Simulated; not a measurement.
Method: DFT PBE, scalar-relativistic, plane waves, PAW. Settings: cutoff 420 eV, Γ-centred meshes spaced at most about 0.3 Å⁻¹ (2π included), Gaussian smearing. No spin polarisation in the final relaxations.

These are static total energies at zero pressure. All come from trial cells, and lower structures may exist.

Problem. Which of these relaxed structures of Al3InN4 is the lowest in energy?
A.

```xyz
8
Lattice="3.2208 0.0000 0.0000 0.0000 3.2208 0.0000 0.0000 0.0000 9.1391" Properties=species:S:1:pos:R:3 pbc="T T T"
Al    0.0000    0.0000    6.6856
Al    0.0000    0.0000    2.4535
Al    1.6104    1.6104    4.5696
In    1.6104    1.6104    0.0000
N     1.6104    0.0000    7.7186
N     0.0000    1.6104    1.4205
N     1.6104    0.0000    3.5126
N     0.0000    1.6104    5.6265
```

B.

```xyz
8
Lattice="-2.1507 2.1507 4.2165 2.1507 -2.1507 4.2165 2.1507 2.1507 -4.2165" Properties=species:S:1:pos:R:3 pbc="T T T"
Al    0.0000    0.0000    0.0000
Al    0.0000    2.1507    2.1083
Al    2.1507    0.0000    2.1083
In    0.0000    0.0000    4.2165
N     0.0000    0.0000    6.4754
N     0.0000    0.0000    1.9576
N     0.0000    2.1507    0.0000
N     2.1507    0.0000    0.0000
```

C.

```xyz
8
Lattice="3.0182 -4.2589 0.0000 3.0182 4.2589 0.0000 0.0000 0.0000 3.0038" Properties=species:S:1:pos:R:3 pbc="T T T"
Al    1.5091    2.1295    0.0000
Al    0.0000    0.0000    1.5019
Al    1.5091   -2.1295    0.0000
In    3.0182    0.0000    1.5019
N     1.3717    0.0000    0.0000
N     3.0182    2.2214    1.5019
N     3.0182   -2.2214    1.5019
N     4.6647    0.0000    0.0000
```

Solution. A. It has Al and In ordered on zinc blende sites, space group P-4m2 (No. 115); the next, C, with Al and In ordered on rock salt sites, space group Cmmm (No. 65), lies 283 meV/atom higher. Counting N atoms around Al and In (those within 1.25 times the shortest such distance or 1.15 times the sum of covalent radii), the lowest has Al 4, In 4 and the next has Al 6, In 6.

With atoms moved at random, I4/mmm came back. Other cells relaxed within their symmetry can be saddle points. Some structure types and database cells were kept out of the candidates from the start, so a known form may be missing.

Time and hardware: 3 of the runs behind this (PBE cell relaxation; inputs of 8 atoms) took 65 s to 1.7 min of wall time each, on one thread of Arm Neoverse N1. Launch command: `dft run input.yaml --threads 1 --pin off --max-ram 2560MiB --backend cpu --events-out ev --progress --plain --runs-dir out`. The hosts were shared with other jobs. The program was a development build.
